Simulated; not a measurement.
Level of theory: DFT PBE, scalar-relativistic, plane waves, PAW. All cells share a 420 eV cutoff and Γ-centred k meshes spaced at most about 0.3 Å⁻¹ (about 0.25 or finer for metals, 2π included). No spin polarisation.

All energies are static (0 K, no zero-point motion).

Two relaxed structures of Be₂Br₃:

A.

```
CELL_PARAMETERS angstrom
3.18990 1.84169 8.37671
-3.18990 1.84169 8.37671
0.00000 -3.68337 8.37671
ATOMIC_POSITIONS crystal
Be 0.89703 0.89703 0.89703
Be 0.60297 0.60297 0.60297
Be 0.10297 0.10297 0.10297
Be 0.39703 0.39703 0.39703
Br 0.09233 0.40767 0.75000
Br 0.75000 0.09233 0.40767
Br 0.40767 0.75000 0.09233
Br 0.90767 0.59233 0.25000
Br 0.25000 0.90767 0.59233
Br 0.59233 0.25000 0.90767
```

B.

```
CELL_PARAMETERS angstrom
7.64715 0.00000 0.00000
0.00000 7.64715 0.00000
0.00000 0.00000 3.91372
ATOMIC_POSITIONS crystal
Be 0.24423 0.74423 0.00000
Be 0.25577 0.24423 0.00000
Be 0.75577 0.25577 0.00000
Be 0.74423 0.75577 0.00000
Br 0.00000 0.00000 0.00000
Br 0.50000 0.50000 0.00000
Br 0.15269 0.65270 0.50000
Br 0.34730 0.15269 0.50000
Br 0.84730 0.34730 0.50000
Br 0.65270 0.84730 0.50000
```

Question: Which form is favoured at zero pressure, and by what margin per atom?

Answer: A is lower, by 261 meV/atom. A has space group R-3c (No. 167), 29.5 Å³/atom and no gap on its mesh; B has space group P4/mbm (No. 127), 22.9 Å³/atom and no gap. Counting Br atoms around Be (those within 1.25 times the shortest such distance or 1.15 times the sum of covalent radii; a plus sign parts nearer from farther groups), A has Be 3 and B has Be 2+2. In A, around Be lie 3 Br at 2.16 Å; Br is surrounded by 2 Be at 2.16 Å. In B, Be has 2 Br at 2.19 Å and 2 Br at 2.70 Å; Br on a site of symmetry 4/m has 4 Be at 2.70 Å; around Br on a site of symmetry m2m lie 2 Be at 2.19 Å. Both come from invented guesses.

No dispersion correction is applied, so the spacing and binding between layers, chains or molecules are poorly described (R-3c), and this can change margins and order among such cells. Cells relaxed within their symmetry can be saddle points.
